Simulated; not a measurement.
**Guessed and relaxed cells of WCl**

This trial cell of WCl was written down by chemical analogy (R-3m, No. 166). Its size is a guess.

start.cif

```cif
data_structure
_symmetry_space_group_name_H-M 'R-3m:H'
_symmetry_Int_Tables_number 166
_cell_length_a 3.3000
_cell_length_b 3.3000
_cell_length_c 27.9000
_cell_angle_alpha 90.000
_cell_angle_beta 90.000
_cell_angle_gamma 120.000
_cell_volume 263.13
loop_
_atom_site_label
_atom_site_type_symbol
_atom_site_symmetry_multiplicity
_atom_site_Wyckoff_symbol
_atom_site_fract_x
_atom_site_fract_y
_atom_site_fract_z
_atom_site_occupancy
W1 W 6 c 0.66667 0.33333 0.13173 1
Cl1 Cl 6 c 0.33333 0.66667 0.07267 1
```

Theory: DFT PBE, scalar-relativistic, plane waves, PAW. Cutoff 420 eV, Gaussian smearing, Γ-centred meshes. Cell and atoms relax first on a coarse mesh, the cell is then made exact in the group found at 0.06 to 0.08 Å, and last on a converged mesh; the steps can't lower the symmetry of their start. No spin polarisation.

end.cif

```cif
data_structure
_symmetry_space_group_name_H-M 'R-3m:H'
_symmetry_Int_Tables_number 166
_cell_length_a 3.2756
_cell_length_b 3.2756
_cell_length_c 28.6467
_cell_angle_alpha 90.000
_cell_angle_beta 90.000
_cell_angle_gamma 120.000
_cell_volume 266.19
loop_
_atom_site_label
_atom_site_type_symbol
_atom_site_symmetry_multiplicity
_atom_site_Wyckoff_symbol
_atom_site_fract_x
_atom_site_fract_y
_atom_site_fract_z
_atom_site_occupancy
W1 W 6 c 0.00000 0.00000 0.80402 1
Cl1 Cl 6 c 0.66667 0.33333 0.73660 1
```

The symmetry stays R-3m (No. 166). The volume per atom grows by 1.2 %, from 21.9 to 22.2 Å³. The shortest distance goes from 2.52 Å (W–Cl) to 2.53 Å (W–W).

| Property | Result |
| --- | --- |
| Volume per atom | 22.2 Å³ |
| Density | 8.2 g/cm³ |
| Energy over the elements | −0.10 eV/atom |
| Gap on the 12×12×12 mesh of the 4-atom cell | 0 eV (a metal) |

The zero of energy is the elements' standard structures at the same level (Cl₂ as a molecule); no fitted shifts are applied.

The last run used Gaussian smearing of 0.10 eV. No dispersion correction is applied, so the spacing and binding between layers, chains or molecules are poorly described. These runs have no spin–orbit coupling, which can matter for W. A later test with randomly moved atoms led to a structure 175 meV/atom lower, so this end is a saddle point or a shallow minimum. Another cell of the same search, in P-1, lies 175 meV/atom lower, so this cell isn't the stable form at this level.

Wall-clock times with 4 atoms in the input, where recorded: PBE single point, 10 s on one thread; PBE cell relaxation (3 runs), 53 s to 2.6 min each on 1 to 4 threads. They ran on Arm Neoverse V2. Launch command of the longest: `dft run input.yaml --threads 1 --pin off --max-ram 2560MiB --backend cpu --events-out ev --progress --plain --runs-dir out`. The times give a sense of scale, and aren't a controlled comparison. The hosts were shared with other jobs. The program was a development build.
